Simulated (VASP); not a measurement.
# SiGe7 (P-43m) in VASP: a series of runs

The runs below take SiGe7 through relaxation of cell and atoms, with PBEsol.

Everything below comes from runs of VASP 6.6.1. Logs are shortened: lines on timing, memory, paths and dates and some standing lists are left out, and cuts for length are marked.

## Step 1: Starting point

The structure is cubic, space group P-43m (No. 215). Conventional cell: a = 5.629 Å, b = 5.629 Å, c = 5.629 Å, α = 90.00°, β = 90.00°, γ = 90.00°. Si (site symmetry -43m) has 4 Ge at 2.44 Å as nearest neighbours. Ge (site symmetry -42m) has 4 Ge at 2.44 Å as nearest neighbours. Around Ge (site symmetry 3m) lie 1 Si at 2.44 Å and 3 Ge at 2.44 Å.

The cell was built by a generator and needn't be a form met in nature.

## Step 2: Relaxation of cell and atoms, PBEsol

INCAR

```
SYSTEM = SiGe7
PREC     = Accurate       ! precision mode
ENCUT    = 600            ! plane-wave cutoff, eV
EDIFF    = 1E-6           ! SCF threshold, eV
ISMEAR   = 0              ! smearing method
SIGMA    = 0.03           ! smearing width, eV
LREAL    = .FALSE.        ! projectors in reciprocal space
LASPH    = .TRUE.         ! aspherical terms in the spheres
NELM     = 80             ! most SCF steps
ALGO     = Normal         ! electronic algorithm
ISIF     = 3              ! what is computed and relaxed
LWAVE    = .FALSE.        ! write WAVECAR
LCHARG   = .FALSE.        ! write CHGCAR
GGA      = PS             ! functional
IBRION   = 2              ! ionic algorithm
NSW      = 90             ! ionic steps
EDIFFG   = -0.01          ! ionic threshold
KPAR     = 2
```

KPOINTS

```
regular mesh
0
G
  6 6 6
  0 0 0
```

POSCAR

```
SiGe7
1.0
    5.6289825000      0.0000000000      0.0000000000
    0.0000000000     -5.6289825000      0.0000000000
    0.0000000000      0.0000000000     -5.6289825000
Si Ge
1 7
Direct
    0.0000000000      0.5000000000      0.5000000000
    0.5000000000      0.0000000000      0.5000000000
    0.5000000000      0.5000000000      0.0000000000
    0.0000000000      0.0000000000      0.0000000000
    0.2500000000      0.2500000000      0.2500000000
    0.7500000000      0.7500000000      0.2500000000
    0.7500000000      0.2500000000      0.7500000000
    0.2500000000      0.7500000000      0.7500000000
```

Potentials or basis: VASP PAW PBE potentials, release 64 (Si, Ge_d).

Command:

```console
$ cat potpaw_PBE.64/Si/POTCAR potpaw_PBE.64/Ge_d/POTCAR > POTCAR
$ mpirun -np 2 vasp_std > vasp.out
```

OUTCAR:

```text
SYSTEM = SiGe7
   PREC = Accurate
   ENCUT = 600
   EDIFF = 1E-6
   ISMEAR = 0
   LREAL = .FALSE.
   LASPH = .TRUE.
   NELM = 80
   ISIF = 3
   GGA = PS
   IBRION = 2
   NSW = 90
   EDIFFG = -0.01

 ion  position               nearest neighbor table
   1  0.000  0.500  0.500-   5 2.44   6 2.44   7 2.44   8 2.44
   2  0.500  0.000  0.500-   5 2.44   6 2.44   7 2.44   8 2.44
   3  0.500  0.500  0.000-   5 2.44   6 2.44   7 2.44   8 2.44
   4  0.000  0.000  0.000-   5 2.44   6 2.44   7 2.44   8 2.44
   5  0.250  0.250  0.250-   1 2.44   2 2.44   3 2.44   4 2.44
   6  0.750  0.750  0.250-   1 2.44   2 2.44   3 2.44   4 2.44
   7  0.750  0.250  0.750-   1 2.44   2 2.44   3 2.44   4 2.44
   8  0.250  0.750  0.750-   1 2.44   2 2.44   3 2.44   4 2.44

  LATTYP: Found a simple cubic cell.
 ALAT       =     5.6289825000

  Lattice vectors:

 A1 = (   5.6289825000,   0.0000000000,   0.0000000000)
 A2 = (   0.0000000000,  -5.6289825000,   0.0000000000)
 A3 = (   0.0000000000,   0.0000000000,  -5.6289825000)

Analysis of symmetry for initial positions (statically):
=====================================================================
 Subroutine PRICEL returns:
 Original cell was already a primitive cell.

 Routine SETGRP: Setting up the symmetry group for a
 simple cubic supercell.

 Subroutine GETGRP returns: Found 24 space group operations
 (whereof  8 operations were pure point group operations)
 out of a pool of 48 trial point group operations.

The static configuration has the point symmetry D_2d.
 The point group associated with its full space group is T_d .

Analysis of symmetry for dynamics (positions and initial velocities):
=====================================================================
 Subroutine PRICEL returns:
 Original cell was already a primitive cell.

 Routine SETGRP: Setting up the symmetry group for a
 simple cubic supercell.

 Subroutine GETGRP returns: Found 24 space group operations
 (whereof  8 operations were pure point group operations)
 out of a pool of 48 trial point group operations.

The dynamic configuration has the point symmetry D_2d.
 The point group associated with its full space group is T_d .

 Subroutine INISYM returns: Found 24 space group operations
 (whereof  8 operations are pure point group operations),
 and found     1 'primitive' translations

----------------------------------------------------------------------------------------

                                     Primitive cell

  volume of cell :     178.3568

  direct lattice vectors                    reciprocal lattice vectors
     5.628982500  0.000000000  0.000000000     0.177652000  0.000000000  0.000000000
     0.000000000 -5.628982500  0.000000000     0.000000000 -0.177652000  0.000000000
     0.000000000  0.000000000 -5.628982500     0.000000000  0.000000000 -0.177652000

  length of vectors
     5.628982500  5.628982500  5.628982500     0.177652000  0.177652000  0.177652000

  position of ions in fractional coordinates (direct lattice)
     0.000000000  0.500000000  0.500000000
     0.500000000  0.000000000  0.500000000
     0.500000000  0.500000000  0.000000000
     0.000000000  0.000000000  0.000000000
     0.250000000  0.250000000  0.250000000
     0.750000000  0.750000000  0.250000000
     0.750000000  0.250000000  0.750000000
     0.250000000  0.750000000  0.750000000

  ion indices of the primitive-cell ions
   primitive index   ion index
                 1           1
                 2           2
                 3           3
                 4           4
                 5           5
                 6           6
                 7           7
                 8           8

----------------------------------------------------------------------------------------

 KPOINTS: regular mesh

Automatic generation of k-mesh.
 Grid dimensions read from file:
 generate k-points for:    6    6    6

 Generating k-lattice:

  Cartesian coordinates                     Fractional coordinates (reciprocal lattice)
     0.029608667  0.000000000  0.000000000     0.166666667  0.000000000  0.000000000
     0.000000000 -0.029608667  0.000000000     0.000000000  0.166666667  0.000000000
     0.000000000  0.000000000 -0.029608667     0.000000000  0.000000000  0.166666667

  Length of vectors
     0.029608667  0.029608667  0.029608667

  Shift w.r.t. Gamma in fractional coordinates (k-lattice)
     0.000000000  0.000000000  0.000000000

 Subroutine IBZKPT returns following result:
 ===========================================

 Found     20 irreducible k-points:

 Following reciprocal coordinates:
            Coordinates               Weight
  0.000000  0.000000  0.000000      1.000000
  0.166667  0.000000  0.000000      6.000000
  0.333333  0.000000  0.000000      6.000000
  0.500000  0.000000  0.000000      3.000000
  0.166667  0.166667  0.000000     12.000000
  0.333333  0.166667  0.000000     24.000000
[... 12 lines left out ...]
  0.500000  0.500000  0.333333      6.000000
  0.500000  0.500000  0.500000      1.000000
   k-points           NKPTS =     20   k-points in BZ     NKDIM =     20   number of bands    NBANDS=     61
   number of dos      NEDOS =    301   number of ions     NIONS =      8
   total plane-waves  NPLWV = 110592
   dimension x,y,z NGX =    48 NGY =   48 NGZ =   48
   dimension x,y,z NGXF=    96 NGYF=   96 NGZF=   96
   ions per type =               1   7
   NGX,Y,Z   is equivalent  to a cutoff of  14.18, 14.18, 14.18 a.u.
   NGXF,Y,Z  is equivalent  to a cutoff of  28.35, 28.35, 28.35 a.u.
 SYSTEM =  SiGe7
   PREC   = accura    normal or accurate (medium, high low for compatibility)
   ISTART =      0    job   : 0-new  1-cont  2-samecut
   ICHARG =      2    charge: 1-file 2-atom 10-const
   ISPIN  =      1    spin polarized calculation?
   LNONCOLLINEAR =      F non collinear calculations
   LSORBIT =      F    spin-orbit coupling
   LASPH  =      T    aspherical Exc in radial PAW
   ENCUT  =  600.0 eV  44.10 Ry    6.64 a.u.  11.24 11.24 11.24*2*pi/ulx,y,z
   NELM   =     80;   NELMIN=  2; NELMDL= -5     # of ELM steps
   EDIFF  = 0.1E-05   stopping-criterion for ELM
   LREAL  =      F    real-space projection
   EDIFFG = -.1E-01   stopping-criterion for IOM
   NSW    =     90    number of steps for IOM
   IBRION =      2    ionic relax: 0-MD 1-quasi-New 2-CG
   NFREE  =      1    steps in history (QN), initial steepest desc. (CG)
   ISIF   =      3    stress and relaxation
   ISYM   =      2    0-nonsym 1-usesym 2-fastsym
   POTIM  = 0.5000    time-step for ionic-motion
   TEBEG  =    0.0;   TEEND  =   0.0 temperature during run
   PSTRESS=    0.0 pullay stress
   NELECT =     102.0000    total number of electrons
   NUPDOWN=      -1.0000    fix difference up-down
   EMIN   =  10.00;   EMAX   =-10.00  energy-range for DOS
   EFERMI =   0.00;   METHOD = LEGACY
   ISMEAR =     0;   SIGMA  =   0.03  broadening in eV -4-tet -1-fermi 0-gaus
   EFERMI_NEDOS =   21; number of points for ismear=-14 and -15
   IALGO  =     38    algorithm
   IMIX   =      4    mixing-type and parameters
     AMIX     =   0.40;   BMIX     =  1.00
     AMIX_MAG =   1.60;   BMIX_MAG =  1.00
  volume/ion in A,a.u.               =      22.29       150.45
  Fermi-wavevector in a.u.,A,eV,Ry     =   1.358871  2.567894 25.123582  1.846531
  Thomas-Fermi vector in A             =   2.485668
   LORBIT       =      0    0 simple, 1 ext, 2 COOP (PROOUT), +10 PAW based schemes
   GGA     = PS    functional components
   LHFCALC =     F    Hartree Fock is set to
   AEXX    =    0.0000 exact exchange contribution
   IVDW    =     0    specifies the selected vdW correction
   LEPSILON=     F    determine dielectric tensor
   LRPA    =     F    only Hartree local field effects (RPA)
 conjugate gradient relaxation of ions
 non-spin polarized calculation
 Gauss-broadening in eV      SIGMA  =   0.03
  energy-cutoff  :      600.00
  volume of cell :      178.36
 maximum number of plane-waves:      6031
 NGX is ok and might be reduce to    48
   NGX = 23   NGY = 23   NGZ = 23

--------------------------------------- Ionic step        1  -------------------------------------------

 number of electron     101.9999924 magnetization

 Free energy of the ion-electron system (eV)
  ---------------------------------------------------
  ext. energy  EPLUGINS =         0.00000000
  ---------------------------------------------------
  free energy    TOTEN  =       -40.23508825 eV

  energy without entropy =      -40.23508823  energy(sigma->0) =      -40.23508824

------------------------ aborting loop because EDIFF is reached ----------------------------------------

  FORCE on cell =-STRESS in cart. coord.  units (eV):
  Direction    XX          YY          ZZ          XY          YZ          ZX
  --------------------------------------------------------------------------------------
  -------------------------------------------------------------------------------------
  Total        0.4832665      0.4832665      0.4832665     -0.0000000     -0.0000000      0.0000000
  in kB        4.3411777      4.3411777      4.3411777     -0.0000000     -0.0000000      0.0000000
  external PRESSURE =       4.3411777 kB  Pullay stress =       0.0000000 kB

 VOLUME and BASIS-vectors are now :
 -----------------------------------------------------------------------------
  energy-cutoff  :      600.00
  volume of cell :      178.36
      direct lattice vectors                 reciprocal lattice vectors
     5.628982500  0.000000000  0.000000000     0.177652000  0.000000000  0.000000000
     0.000000000 -5.628982500  0.000000000     0.000000000 -0.177652000  0.000000000
     0.000000000  0.000000000 -5.628982500     0.000000000  0.000000000 -0.177652000
[... 169 lines left out ...]
 POSITION                                       TOTAL-FORCE (eV/Angst)
 -----------------------------------------------------------------------------------
      0.00000     -2.81817     -2.81817         0.000000     -0.000000      0.000000
      2.81817      0.00000     -2.81817         0.000000     -0.000000      0.000000
      2.81817     -2.81817      0.00000         0.000000     -0.000000      0.000000
      0.00000      0.00000     -0.00000         0.000000     -0.000000      0.000000
      1.39222     -1.42595     -1.42595         0.004177      0.004177      0.004177
      4.24413     -4.21039     -1.42595        -0.004177     -0.004177      0.004177
      4.24413     -1.42595     -4.21039        -0.004177      0.004177     -0.004177
      1.39222     -4.21039     -4.21039         0.004177     -0.004177     -0.004177
 -----------------------------------------------------------------------------------
    total drift:                               -0.000000      0.000000     -0.000000

  FREE ENERGIE OF THE ION-ELECTRON SYSTEM (eV)
  ---------------------------------------------------
  free  energy   TOTEN  =       -40.2594695084 eV

  energy  without entropy=      -40.2594693886  energy(sigma->0) =      -40.25946945

--------------------------------------- Ionic step        6  -------------------------------------------

 number of electron     101.9999968 magnetization

 Free energy of the ion-electron system (eV)
  ---------------------------------------------------
  ext. energy  EPLUGINS =         0.00000000
  ---------------------------------------------------
  free energy    TOTEN  =       -40.25950507 eV

  energy without entropy =      -40.25950490  energy(sigma->0) =      -40.25950499

 E-fermi :   4.9934     XC(G=0): -10.0463

 val. band max:        4.9088826504   @ k =   0.0000   0.0000   0.0000
 cond. band min:       5.0778687379   @ k =   0.5000   0.5000   0.5000
 fundamental gap:      0.1689860875
 Fermi energy:         4.9933756625

 k-point     1 :       0.0000    0.0000    0.0000
  band No.  band energies     occupation
      1     -19.8015      2.00000
      2     -19.8015      2.00000
      3     -19.8015      2.00000
      4     -19.7860      2.00000
      5     -19.7860      2.00000
      6     -19.7860      2.00000
[... 1291 lines left out ...]
 POSITION                                       TOTAL-FORCE (eV/Angst)
 -----------------------------------------------------------------------------------
      0.00000     -2.81930     -2.81930        -0.000000     -0.000000      0.000000
      2.81930      0.00000     -2.81930        -0.000000     -0.000000     -0.000000
      2.81930     -2.81930      0.00000        -0.000000     -0.000000      0.000000
      0.00000     -0.00000     -0.00000        -0.000000      0.000000      0.000000
      1.39323     -1.42607     -1.42607        -0.002107     -0.002107     -0.002107
      4.24537     -4.21252     -1.42607         0.002107      0.002107     -0.002107
      4.24537     -1.42607     -4.21252         0.002107     -0.002107      0.002107
      1.39323     -4.21252     -4.21252        -0.002107      0.002107      0.002107
 -----------------------------------------------------------------------------------
    total drift:                               -0.000000      0.000000     -0.000000

  FREE ENERGIE OF THE ION-ELECTRON SYSTEM (eV)
  ---------------------------------------------------
  free  energy   TOTEN  =       -40.2595050713 eV

  energy  without entropy=      -40.2595049025  energy(sigma->0) =      -40.25950499

 reached required accuracy - stopping structural energy minimisation
```

It took 5.5 min on 2 MPI ranks of Intel Xeon 6975P-C (Granite Rapids), shared host; peak memory 0.43 GiB.

Results:

- Free energy: -40.2595 eV
- Relaxed volume: 22.41 Å³/atom
- Relaxed cell: a = 5.639 Å, b = 5.639 Å, c = 5.639 Å, α = 90.00°, β = 90.00°, γ = 90.00°
- Space group after relaxing (to 0.05 Å): P-43m (No. 215)
- Energy gained by relaxing: 3.1 meV/atom
- Ionic steps: 6
- Pressure after relaxing: 0.1 GPa
- Band gap on the k mesh: 0.17 eV, indirect (least direct gap 0.34 eV)

The path:
```
step  energy change (eV)  largest force (eV/Å)  pressure (GPa)  volume (Å³)
   1              0.0000                0.4068            0.43       178.36
   2             -0.0215                0.1280           -0.30       179.92
   3             -0.0225                0.0569           -0.39       180.32
   4             -0.0243                0.0153           -0.01       178.98
   5             -0.0244                0.0072            0.09       179.06
   6             -0.0244                0.0036            0.06       179.27
```

Final structure:
```
Si Ge
1.0
     5.63860    0.00000    0.00000
     0.00000   -5.63860    0.00000
     0.00000    0.00000   -5.63860
Si Ge
1 7
Direct
  0.00000 0.50000 0.50000
  0.50000 0.00000 0.50000
  0.50000 0.50000 0.00000
  0.00000 0.00000 0.00000
  0.24709 0.25291 0.25291
  0.75291 0.74709 0.25291
  0.75291 0.25291 0.74709
  0.24709 0.74709 0.74709
```

Levels at points of the mesh, in eV from the valence-band top:
```tsv
k point	band 47	band 48	band 49	band 50	band 51	band 52	band 53	band 54	band 55	band 56
(0.00, 0.00, 0.00)	-3.00	-3.00	0.00	0.00	0.00	0.34	0.55	0.55	0.65	0.65
(0.50, 0.00, 0.00)	-3.88	-2.08	-2.08	-1.94	-1.94	0.87	1.06	2.69	2.80	4.25
(0.50, 0.50, 0.00)	-3.79	-1.54	-1.54	-1.47	-1.33	1.75	2.07	2.07	2.08	4.60
(0.50, 0.50, 0.50)	-1.31	-1.31	-1.31	-1.26	-1.26	0.17	0.17	0.17	0.64	3.43
```

Caveat: the PAW data sets were made with another functional, which shifts forces and pressure a little.

## Step 3: Relaxation of cell and atoms, PBEsol

This run uses another cell than the first one, of 22.41 Å³/atom, 1.005 times its volume.

INCAR, as its differences from that of step 2:

```diff
@@ -3,3 +3,3 @@
 ENCUT    = 600            ! plane-wave cutoff, eV
-EDIFF    = 1E-6           ! SCF threshold, eV
+EDIFF    = 1E-7           ! SCF threshold, eV
 ISMEAR   = 0              ! smearing method
@@ -16,3 +16,3 @@
 NSW      = 90             ! ionic steps
-EDIFFG   = -0.01          ! ionic threshold
+EDIFFG   = -0.005         ! ionic threshold
 KPAR     = 2
```

KPOINTS is that of step 2.

POSCAR

```
SiGe7                                   
1.0
    5.6385964955     -0.0000000000     -0.0000000000
    0.0000000000     -5.6385964955      0.0000000000
    0.0000000000      0.0000000000     -5.6385964955
  Si              Ge            
     1     7
Direct
     0.0000000000000000    0.5000000000000000    0.5000000000000000
     0.5000000000000000    0.0000000000000000    0.5000000000000000
     0.5000000000000000    0.5000000000000000    0.0000000000000000
     0.0000000000000000    0.0000000000000000    0.0000000000000000
     0.2470874190894778    0.2529125809105223    0.2529125809105223
     0.7529125809105222    0.7470874190894778    0.2529125809105223
     0.7529125809105222    0.2529125809105223    0.7470874190894778
     0.2470874190894778    0.7470874190894778    0.7470874190894778
```

Potentials or basis: VASP PAW PBE potentials, release 64 (Si, Ge_d).

Command:

```console
$ cat potpaw_PBE.64/Si/POTCAR potpaw_PBE.64/Ge_d/POTCAR > POTCAR
$ mpirun -np 2 vasp_std > vasp.out
```

It took 72 s on 2 MPI ranks of Intel Xeon 6975P-C (Granite Rapids), shared host; peak memory 0.44 GiB.

Results (log left out):

```yaml
Free_energy: -40.2596 eV
Pressure_after_relaxing: 0.0 GPa
Band_gap_on_the_k_mesh: 0.17 eV, indirect (least direct gap 0.34 eV)
```

Forces in eV/Å, atoms in the order of the input:
```
Si   0.000  0.000  0.000
Ge   0.000  0.000  0.000
Ge   0.000  0.000  0.000
Ge   0.000  0.000  0.000
Ge  -0.002 -0.002 -0.002
Ge   0.002  0.002 -0.002
Ge   0.002 -0.002  0.002
Ge  -0.002  0.002  0.002
```

Final structure:
```cif
data_structure
_symmetry_space_group_name_H-M 'P 1'
_symmetry_Int_Tables_number 1
_cell_length_a 5.6386
_cell_length_b 5.6386
_cell_length_c 5.6386
_cell_angle_alpha 90.000
_cell_angle_beta 90.000
_cell_angle_gamma 90.000
_cell_volume 179.27
loop_
_atom_site_label
_atom_site_type_symbol
_atom_site_fract_x
_atom_site_fract_y
_atom_site_fract_z
_atom_site_occupancy
Si1 Si 0.00000 0.50000 0.50000 1
Ge1 Ge 0.50000 0.00000 0.50000 1
Ge2 Ge 0.50000 0.50000 0.00000 1
Ge3 Ge 0.00000 0.00000 0.00000 1
Ge4 Ge 0.24709 0.25291 0.25291 1
Ge5 Ge 0.75291 0.74709 0.25291 1
Ge6 Ge 0.75291 0.25291 0.74709 1
Ge7 Ge 0.24709 0.74709 0.74709 1
```

Levels at points of the mesh, in eV from the valence-band top:
```csv
k point,band 49,band 50,band 51,band 52,band 53,band 54
"(0.00, 0.00, 0.00)",0.00,0.00,0.00,0.34,0.55,0.55
"(0.50, 0.00, 0.00)",-2.08,-1.94,-1.94,0.87,1.06,2.69
"(0.50, 0.50, 0.00)",-1.54,-1.47,-1.33,1.75,2.07,2.07
"(0.50, 0.50, 0.50)",-1.31,-1.26,-1.26,0.17,0.17,0.17
```

Caveat: the relaxation stopped at its first step, so nothing moved; the PAW data sets were made with another functional, which shifts forces and pressure a little. A k mesh can miss the band edges.
